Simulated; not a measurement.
# Structure search for Te2Mo2Pt

Level of theory: DFT PBE, scalar-relativistic, plane waves, PAW. Settings: cutoff 420 eV, Γ-centred meshes spaced at most about 0.3 Å⁻¹, and about 0.25 Å⁻¹ or finer for metals (2π included), Gaussian smearing. No spin polarisation.

Energies over the elements count from the elements' standard structures at the same level, with no fitted energy shifts.

Temperature and zero-point effects are left out. The comparison covers the computed candidates alone. Weakly bound directions are ill-defined at this level, which has no dispersion term (P-3m1 at 26.4 Å³/atom, P-3m1 at 22.3 Å³/atom), and this can change margins and order among such cells. Spin–orbit coupling, which can matter for Pt and Te, is left out. The reference form of Te is held partly by dispersion forces, which this level lacks.

Invented guesses were relaxed alike, and ends that match in structure were merged. ΔE counts from the first row. Coordination counts Te atoms around Mo and Pt (those within 1.25 times the shortest such distance or 1.15 times the sum of covalent radii, 1.27 where that leaves under three; a plus sign parts nearer from farther groups; the shortest distance is added where it exceeds 1.18 times the sum of covalent radii). The ends were matched against large subsets of the Crystallography Open Database and the Materials Project, so a missing match doesn't prove that a structure is unreported.

| # | reached from | type and space group | atoms | Å³/atom | coordination | ΔE (meV/atom) | gap on mesh (eV) | in databases |
| --- | --- | --- | --- | --- | --- | --- | --- | --- |
| 1 | random cell | P-6m2 (No. 187) | 5 | 25.9 | Mo 3, Pt 2 | 0 | 0.00 | no match |
| 2 | TmAl2Ge2 type (P-3m1) | P-3m1 (No. 164) | 5 | 26.4 | Mo 4, Pt 6 from 3.3 Å | 44 | 0.00 | no match |
| 3 | a cell proposed by chemical analogy | P-3m1 (No. 164) | 5 | 22.3 | Mo 3, Pt 6+6 from 4.5 Å | 151 | 0.00 | no match |
| 4 | Ce2InCu2 type (P4/mbm) | P4/mbm (No. 127) | 10 | 19.5 | Mo 6, Pt 8 from 3.3 Å | 231 | 0.00 | no match |

The lowest: Space group P-6m2 (No. 187), hexagonal, a = 4.085 Å, c = 8.972 Å. Around Te lie 1 Pt at 2.74 Å and 3 Mo at 2.80 Å; around Mo lie 1 Mo at 2.47 Å, 3 Pt at 2.66 Å and 3 Te at 2.80 Å; around Pt lie 6 Mo at 2.66 Å and 2 Te at 2.74 Å. Its energy over the elements is +0.07 eV/atom. A positive value: parting into the elements would lower its energy. An observed structure of this formula, if there is one, may be missing.

```
CELL_PARAMETERS angstrom
4.08454 0.00000 0.00000
-2.04227 3.53731 0.00000
0.00000 0.00000 8.97185
ATOMIC_POSITIONS crystal
Te 0.66667 0.33333 0.80568
Te 0.66667 0.33333 0.19432
Mo 0.00000 0.00000 0.36220
Mo 0.00000 0.00000 0.63780
Pt 0.66667 0.33333 0.50000
```

The second: Space group P-3m1 (No. 164), trigonal, a = 4.464 Å, c = 7.649 Å. Te has 1 Mo at 2.71 Å, 3 Mo at 2.92 Å and 3 Pt at 3.29 Å; Mo is surrounded by 3 Pt at 2.66 Å, 1 Te at 2.71 Å, 3 Mo at 2.90 Å and 3 Te at 2.92 Å; around Pt lie 6 Mo at 2.66 Å and 6 Te at 3.29 Å. Counting Te atoms around Mo and Pt, the first has Mo 3, Pt 2 and the second has Mo 4, Pt 6 from 3.3 Å. Cells relaxed within their symmetry can be saddle points.

Space group P-3m1 (No. 164). a = 4.464 Å, b = 4.464 Å, c = 7.649 Å, α = 90.00°, β = 90.00°, γ = 120.00°
```json
{"atom": "Te", "site": "2d", "symmetry": "3m.", "x": "0.3333", "y": "0.6667", "z": "0.7328"}
{"atom": "Mo", "site": "2d", "symmetry": "3m.", "x": "0.3333", "y": "0.6667", "z": "0.0867"}
{"atom": "Pt", "site": "1a", "symmetry": "-3m.", "x": "0.0000", "y": "0.0000", "z": "0.0000"}
```

Some structure types and database cells were kept out of the candidates from the start, so a known form may be missing.
